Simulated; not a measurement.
## Settings compared: BaS

Run with:

```bash
dft run input.yaml --threads 1 --pin off --max-ram 2560MiB --backend cpu --events-out ev --progress --plain --runs-dir out
```

The input file (plane waves):

```yaml
crystal:
  lattice:
    - [-0.00369065, 3.38195826, 3.39124978]
    - [3.30982689, 0.07097505, 3.31658509]
    - [3.27142859, 3.26889527, 0.10937235]
  atoms:
    - { symbol: Ba, position: [0.98772, 0.011357, 0.991677] }
    - { symbol: S, position: [0.494213, 0.494701, 0.518323] }
kpoints:
  mp_grid: { grid: [5, 5, 5], shift: [0.0, 0.0, 0.0] }
magnetization:
  spin_polarized: false
scf:
  occupations: { method: fermi_dirac }
hamiltonian:
  pseudopotentials: { kind: paw }
  xc: r2scan
basis:
  ecutwfc: 500
output:
  forces: true
  stress: true
  eigenvalues: true
```

Origin of the cell: a known structure type with other elements, at an estimated volume, so it need not be a known compound.

The smearing width isn't typed, so it takes its default of 0.1 eV.

Output of this run (shortened):

```
Pseudopotentials: kind: paw
Pseudopotential: Ba, paw, valence charge 10, recommended cutoff 500 eV (meta_gga), Ba.paw
Pseudopotential: S, paw, valence charge 6, recommended cutoff 500 eV (meta_gga), S.paw
Functional definition: r2SCAN
  exchange = r2scan_x(k0 = k0, k1 = k1, a1 = a1)
  correlation = r2scan_c
Crystal: 2 atoms, lattice volume = 71.414 Å³
Basis set: ecut = 500 eV, 1813 PW (Γ), exchange–correlation on 144×144×144 points (64 copies of the dense FFT grid, shifted against one another)
Bands: 12, of which v1, the nominal top of the filled ones, is band 8 counted from 1 (7 counted from 0)
Symmetry: 1 space group operations
Space group: P1 (ITA 1), of the structure as read, at distance tolerance 4.1e-5 Å
[… 7 lines left out …]
Initial density: superposition of atomic densities (neutral atoms: chi_scale 0, normalization atom), corrected by the library's trained network
Functional: x = r2scan, c = r2scan; τ floored in thin density (d = 2e-4 eV/Å³)
SCF iter   1: F=—  HF=-6875.015646 eV  Δρ=3.88e-3  dr2=1.18e-2  dr2_τ=4.30e-3
SCF iter   2: F=—  HF=-6875.058700 eV  Δρ=1.81e-3  dr2=1.48e-3  dr2_τ=1.89e-4
SCF iter   3: F=—  HF=-6875.058804 eV  Δρ=6.68e-4  dr2=3.53e-4  dr2_τ=4.04e-5
SCF iter   4: F=—  HF=-6875.058800 eV  Δρ=2.31e-4  dr2=2.12e-5  dr2_τ=1.94e-6
SCF iter   5: F=—  HF=-6875.058816 eV  Δρ=3.30e-5  dr2=5.99e-7  dr2_τ=3.42e-8
SCF iter   6: F=-6875.058816 eV  HF=-6875.058816 eV  Δρ=4.88e-6  dr2=1.30e-8  dr2_τ=6.04e-10
SCF 1 converged in 6 iterations: F = -6875.058816 eV  dr2 = 1.30e-8
SCF converged after 6 iterations
Free energy (F): -6875.058816 eV
Harris-Foulkes:  -6875.058816 eV  (|F-HF|=2.30e-8)
Internal energy: -6875.058816 eV  (E = F + TS)
E sigma→0 (E₀):  -6875.058816 eV
Entropy (-TS):   -0.000000 eV (-0.000 meV/atom)
Fermi energy:    6.173210 eV
--- Per-component energies (eV) ---
  E_band       = -74.047734
  E_kinetic    = 273.969211
  E_local      = -435.189549  (includes V_loc(G=0)·N_el)
  E_nonlocal   = 83.439616
  E_hartree    = 137.448468
  E_xc         = -249.353401
  E_vxc        = -242.702380  (∫ρ·V_xc dr)
  E_paw        = -5860.915413  (= ΣΔE_a)
  E_vpaw       = -40.213726  (= ΣTr[D̂ρ^β])
  E_aug_tail   = 0.000000  (compensation charges beyond the density's cutoff)
  E_vtau       = 11.752507  (kinetic-family band-sum trace: ∫τ·v_τ [+ j·A + Jᵃ·Aᵃ] dr)
  E_ewald      = -824.418397
  E_core_change = -0.039351  (= ΣΔE_core)
  E_smearing   = -0.000000  (= −TS)
  Σ components = -6875.058816   (vs F -6875.058816, Δ=0.00e0)
--- Forces (eV/Å), atoms counted from 1 ---
  atom   1  Ba     0.042903     0.155925    -0.037331
  atom   2  S     -0.042892    -0.155899     0.037318
  max |Σ_I F_I| component: 2.66e-5 eV/Å
--- Stress (GPa, compression-positive) ---
       -2.863681       0.210484      -0.169371
        0.210484      -2.448794      -1.088303
       -0.169371      -1.088303      -2.909848
  P = ⅓ Tr σ = -2.7408 GPa (-27.408 kbar)
```

The same input was run again with these changes:

1. `scf.mixing.algorithm` default → msr1; `scf.mixing.beta` default → 0.05; `kpoints.mp_grid.shift` [0.0, 0.0, 0.0] → [0.5, 0.5, 0.5]
2. `scf.mixing.algorithm` default → broyden; `scf.mixing.beta` default → 0.9; `magnetization` { spin_polarized: false } → { spin_polarized: true } (starts: ferro); typed moments: Ba1 2, S2 3
3. `scf.occupations.method` fermi_dirac → cold; `scf.occupations.width` default → 0.025
4. `kpoints.mp_grid` misspelt as mp_gri; `scf.max_iter` default → 50

| run | end | SCF iterations | P (GPa) | max force component (eV/Å) | moment (μB) | ΔE(σ→0) (meV/atom) |
| --- | --- | --- | --- | --- | --- | --- |
| base | converged | 6 | -2.74 | 0.156 | – | 0 |
| 1 | converged | 8 | -2.74 | 0.157 | – | -0.18 |
| 2 | converged | 12 | -2.74 | 0.156 | 0.00 | 0.00 |
| 3 | converged | 6 | -2.74 | 0.156 | – | 0.00 |
| 4 | input refused | 0 | – | – | – | – |

Energies are compared only where functional, datasets, charge and starting cell are the same.

Run 2: a starting moment was lost.

The base run took 20 s on 1 thread of Arm Neoverse V1 (shared host), peak memory 0.57 GiB, from the program's own first density.
